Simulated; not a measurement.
# Two states of Ba₂MnMoO₆

```xyz
10
Lattice="5.6730 0.0000 0.0000 0.0477 5.6758 0.0000 0.0000 0.0000 19.3202" Properties=species:S:1:pos:R:3 pbc="T T T"
Mn    5.0943    5.0115    8.5000
O     0.8790    3.6313    8.6630
O     0.8005    0.7975    8.7118
O     3.4767    0.9163    8.7148
O     3.5382    3.4737    8.6924
O     4.9823    5.1405   10.8202
O     2.1673    2.2939   10.5255
Mo    2.1664    2.2260    8.6743
Ba    2.2285    5.0100   10.5791
Ba    4.9072    2.1587   10.6877
```

Level: r2SCAN, dipole correction along c with an applied field of -0.026 V/Å; 500 eV; 3×3×1 Γ-centred mesh; fermi-dirac occupations (width 0.0213 eV); the program, fixed geometry.

State A: Mn1 down (collinear spin). State B: no moments (no spin polarisation).

Problem. Compare the two self-consistent states.

Solution. State A is lower by 322.1 meV an atom at zero smearing.

```tsv
state	free energy (meV/atom)	largest moment in a small sphere (μB)	net moment (μB/cell)	gap on mesh (eV)	pressure (GPa)	largest force (eV/Å)
A	0.0	3.95	5.00	0.69	-1.1	3.16
B	321.6	0.00	0.00	metal	-2.3	3.92
```

Origin: a slab in vacuum, so it need not be a known compound. Caveats: the exchange-correlation potential is rough where the density is thin; an odd or shifted mesh can miss the band edges, so this level's true gap may be smaller; atoms or cell far from equilibrium; stress is the mean over slab and vacuum; odd electron count without spin polarisation, so a magnetic state may lie lower; correlation that this level lacks may open a gap in such a compound; the k mesh is coarse if the cell is a metal.

Cost: of two timed runs behind this (inputs of 10 atoms), the shorter took 46 s of wall time and the longer 79 s, on 4 threads (processor not recorded). The program was a development build.
